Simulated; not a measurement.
Electrostatic potentials at the O nuclei in VO₂ at a changed volume

Cell: a COD entry, relaxed with PBE at fixed cell and then changed (volume scaled by 1.02, ions relaxed).

```cif
data_VO2
_symmetry_space_group_name_H-M 'P2_1/c'
_symmetry_Int_Tables_number 14
_cell_length_a 5.3843
_cell_length_b 4.5469
_cell_length_c 5.4106
_cell_angle_alpha 90.000
_cell_angle_beta 115.240
_cell_angle_gamma 90.000
loop_
_atom_site_label
_atom_site_type_symbol
_atom_site_symmetry_multiplicity
_atom_site_Wyckoff_symbol
_atom_site_fract_x
_atom_site_fract_y
_atom_site_fract_z
V V 4 e 0.2472 0.0074 0.2284
O5 O 4 e 0.1019 0.7973 0.8981
O9 O 4 e 0.4016 0.3037 0.0971
```

One atom of each set is listed.

Level of theory: DFT, PBE, plane waves and PAW, scalar-relativistic, collinear spin, 420 eV cutoff, Γ-centred 8×8×8 k-points, Fermi–Dirac smearing 0.05 eV. Start moments as typed (μB): 1 on each V, none on the rest.

The potential at a nucleus is that of all electrons and the other nuclei. A higher potential binds the core electrons more strongly, so differences between sites of one element are the initial-state part of core-level shifts.

(1) Rank the O sites by the potential at the nucleus, lowest first, and give each against the lowest.
A. O5: 3 V at 1.88–2.00 Å
B. O9: 3 V at 1.87–2.00 Å

## Answers

(1) B (0.00 V), A (0.19 V).

Semilocal functionals can leave a metal where correlation in the d or f shell opens a gap in the real compound, and that would change the values at and beside V. All moments are parallel here, as the start or the cell imposes; many such compounds order antiparallel, where fields and spin densities carried over to other atoms largely cancel. The magnetic order is the one that the run reached from its start moments, not necessarily the measured one.

Timing: the run behind this (12 atoms in its input) needed 3.8 min (wall time) on 4 threads of AMD EPYC 7B13 (Zen 3), with a peak memory of 2.4 GiB. Command: `dft run input.yaml --threads 4 --pin off --max-ram 8192MiB --backend cpu --events-out ev --progress --plain --runs-dir out`. The host was shared, and the program was a development build.
